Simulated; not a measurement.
Level of theory: DFT PBE, scalar-relativistic, plane waves, PAW. All cells share a 420 eV cutoff and Γ-centred k meshes spaced at most about 0.3 Å⁻¹ (about 0.25 or finer for metals, 2π included). No spin polarisation.

All energies are static (0 K, no zero-point motion).

Two forms of InPtCl3 were relaxed alike.

A.

Space group Pm-3m (No. 221). a = 5.134 Å, b = 5.134 Å, c = 5.134 Å, α = 90.00°, β = 90.00°, γ = 90.00°
| atom | site | symmetry | x | y | z |
| --- | --- | --- | --- | --- | --- |
| In | 1b | m-3m | 0.5000 | 0.5000 | 0.5000 |
| Pt | 1a | m-3m | 0.0000 | 0.0000 | 0.0000 |
| Cl | 3c | 4/mm.m | 0.5000 | 0.5000 | 0.0000 |

B.

Space group Pm-3m (No. 221). a = 4.972 Å, b = 4.972 Å, c = 4.972 Å, α = 90.00°, β = 90.00°, γ = 90.00°
```tsv
atom	site	symmetry	x	y	z
In	1b	m-3m	0.5000	0.5000	0.5000
Pt	1a	m-3m	0.0000	0.0000	0.0000
Cl	3d	4/mm.m	0.0000	0.0000	0.5000
```

Task: Which placement of the atoms is lower in energy, and by how much?

Result: B is lower, by 0.68 eV/atom. The two share one framework of sites and differ in which element sits where. A has the cubic perovskite type, space group Pm-3m (No. 221), 27.1 Å³/atom and no gap on its mesh; B has the cubic perovskite type, space group Pm-3m (No. 221), 24.6 Å³/atom and no gap. Counting Cl atoms around In and Pt (those within 1.25 times the shortest such distance or 1.15 times the sum of covalent radii; the shortest distance is added where it is long for a bond), A has In 6, Pt 12 from 3.6 Å and B has In 12 from 3.5 Å, Pt 6. The denser one is the lower, and pressure would at first widen the difference. Both come from invented guesses.

These runs have no spin–orbit coupling, which can matter for Pt.
